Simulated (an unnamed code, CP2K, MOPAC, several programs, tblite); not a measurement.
Energy against volume for Li2O (antifluorite), at fixed shape and fractional coordinates, computed by several methods (PBE and r2SCAN, where shown, with plane waves in the unnamed code); the cell shown is that of r2SCAN. The symmetry is Fm-3m (No. 225, cubic); conventional cell a = 4.573 Å, 7.97 Å³ an atom. O has 8 Li at 1.98 Å; Li has 4 O at 1.98 Å. No spin polarisation and no zero-point or thermal motion. Energies count from each curve's lowest point; fits are third-order Birch-Murnaghan.

```cif
data_structure
_symmetry_space_group_name_H-M 'Fm-3m'
_symmetry_Int_Tables_number 225
_cell_length_a 4.5727
_cell_length_b 4.5727
_cell_length_c 4.5727
_cell_angle_alpha 90.000
_cell_angle_beta 90.000
_cell_angle_gamma 90.000
_cell_volume 95.62
loop_
_atom_site_label
_atom_site_type_symbol
_atom_site_symmetry_multiplicity
_atom_site_Wyckoff_symbol
_atom_site_fract_x
_atom_site_fract_y
_atom_site_fract_z
_atom_site_occupancy
O1 O 4 a 0.00000 0.00000 0.00000 1
Li1 Li 8 c 0.25000 0.75000 0.75000 1
```

GFN2-xTB (tblite), on the shape of the cell shown, as a cluster of 96 atoms at the zone centre:
```tsv
V (Å³/atom)	E (meV/atom)
7.012	182.53
7.490	107.27
7.968	55.48
8.446	21.19
8.924	0.00
```
This method gives a far smaller gap than DFT in a full basis, or none.
The lowest point is an end point, so the minimum isn't bracketed.

Q: r2SCAN, on the shape of its own relaxed cell, gives

| V (Å³/atom) | E (meV/atom) |
| --- | --- |
| 7.490 | 8.65 |
| 7.729 | 2.06 |
| 7.968 | 0.00 |
| 8.207 | 1.84 |
| 8.446 | 7.07 |

What equilibrium volume and bulk modulus follow?

A: V₀ = 7.97 Å³ an atom and B₀ = 87 GPa.

PBE/SZV (CP2K), on the shape of the cell shown:
```tsv
V (Å³/atom)	E (meV/atom)
7.012	244.61
7.490	143.08
7.968	73.32
8.446	27.46
8.924	0.00
```
The lowest point is an end point, so the minimum isn't bracketed.

PM7 (MOPAC), on the shape of the cell shown, as a cluster of 96 atoms at the zone centre:
```tsv
V (Å³/atom)	E (meV/atom)
7.012	32.32
7.490	0.00
7.968	3.19
8.446	17.06
8.924	38.98
```
The points scatter about a smooth fit, a numerical artefact, so no fit is quoted.

PBE, on the shape of its own relaxed cell:
```csv
V (Å³/atom),E (meV/atom)
7.751,8.28
7.998,2.05
8.245,0.00
8.493,1.65
8.740,6.57
```
V₀ = 8.25 Å³ an atom and B₀ = 80 GPa.

Wall times, where recorded: PBE single point in the unnamed code (5 runs, 3 atoms), 0.7 to 0.71 s each on 2 threads; r2SCAN single point in the unnamed code (5 runs, 3 atoms), 1.4 to 1.6 s each on 2 threads. They ran on Arm Neoverse N1. The times give a sense of scale, and aren't a controlled comparison. The hosts were shared with other jobs. The unnamed code was a development build.
